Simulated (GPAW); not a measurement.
Input of a GPAW 26.7.0 run:

Contents of run.py:

```python
import numpy as np
from ase import Atoms
from ase.dft.bandgap import bandgap
from ase.io import write
from ase.units import GPa
from gpaw import GPAW, PW

atoms = Atoms(['Cu', 'F', 'F'],
              cell=[[2.9366921323, 0.0, 0.0],
                    [-1.4683460661, 2.5432499896, 0.0],
                    [0.0, 0.0, 4.73749391]],
              scaled_positions=[[0.0, 0.0, 0.0],
                                [0.3333333333, 0.6666666667, 0.252],
                                [0.6666666667, 0.3333333333, 0.748]],
              pbc=True)

calc = GPAW(mode=PW(800),
            xc='LDA',
            kpts={'size': (10, 10, 6), 'gamma': True},
            occupations={'name': 'fermi-dirac', 'width': 0.05},
            setups={'Cu': ':d,6.0'},
            nbands=25,
            convergence={'density': 1e-05, 'energy': 1e-05},
            maxiter=150,
            txt='gpaw.txt')
atoms.calc = calc
energy = atoms.get_potential_energy()
forces = atoms.get_forces()
stress = atoms.get_stress()
calc.write('gs.gpw')
write('result.traj', atoms)
print(f'Energy: {energy:.6f} eV')
print('Forces (eV/A):')
print(forces.round(4))
print('Stress (GPa):', (stress / GPa).round(3))
print('Fermi level:', round(calc.get_fermi_level(), 4), 'eV')
print(f'Gap: {bandgap(calc)[0]:.4f} eV, direct: {bandgap(calc, direct=True)[0]:.4f} eV')

dense = calc.fixed_density(kpts={'size': (15, 15, 9), 'gamma': True}, update_fermi_level=True,
                           nbands=37, convergence={'bands': 'CBM+6.0', 'eigenstates': 1e-6}, txt='dos.txt')
ef = dense.get_fermi_level()
dos = dense.dos(shift_fermi_level=False)
energies = np.linspace(ef - 14, ef + 6, 401)
spins = [None]
columns = [energies] + [dos.raw_dos(energies, spin=s, width=0.1) for s in spins]
for symbol, l in [('Cu', 0), ('Cu', 1), ('Cu', 2), ('F', 0), ('F', 1)]:
    for s in spins:
        columns.append(sum(dos.raw_pdos(energies, a=a.index, l=l, spin=s, width=0.1)
                           for a in atoms if a.symbol == symbol))
np.savetxt('dos.dat', np.array(columns).T, fmt='%.4f')
print('Fermi level on the dense mesh:', round(ef, 4), 'eV')
```

Potentials or basis: the program's PAW data sets (release 1.2.1) made for this functional, pw.

The run is started by

```bash
$ OMP_NUM_THREADS=1 python run.py
```

Question: What does it give for the band gap on the k mesh?

Answer: None (metal or under the smearing width).

Question: Estimate the largest force.

Answer: 1.390 eV/Å.

States per cell in windows of 1 eV (zero at the Fermi level; states under -8 eV left out):
```
from (eV)  total   F p  Cu d  Cu p  Cu s   F s
     -8.0   0.00  0.00  0.00  0.00  0.00  0.00
     -7.0   0.00  0.00  0.00  0.00  0.00  0.00
     -6.0   0.57  0.30  0.15  0.02  0.10  0.01
     -5.0   3.73  2.12  1.15  0.65  0.29  0.03
     -4.0   5.22  2.99  2.17  0.66  0.08  0.03
     -3.0   5.13  2.26  2.68  0.58  0.06  0.02
     -2.0   3.36  1.39  1.83  0.28  0.03  0.00
     -1.0   2.74  1.18  1.30  0.02  0.00  0.02
      0.0   1.26  0.60  0.56  0.00  0.00  0.00
      1.0   0.00  0.00  0.00  0.00  0.00  0.00
      2.0   0.00  0.00  0.00  0.00  0.00  0.00
      3.0   0.00  0.00  0.00  0.00  0.00  0.00
      4.0   0.09  0.02  0.00  0.01  0.08  0.01
      5.0   0.26  0.08  0.00  0.05  0.25  0.04
```

Caveat: with these Cu and Au data sets, volumes or pressures lay over 1.5 % or 2 GPa off other programs in two to four cells of ten; an odd number of electrons without spin polarisation forces a metal; a magnetic or distorted state may lie lower; the run has no spin polarisation; U without spin polarisation on a metal has little footing.

The GPAW run behind this (3 atoms in its input) took 2.5 min of wall time on one thread of Arm Neoverse V1. The host was shared with other jobs.
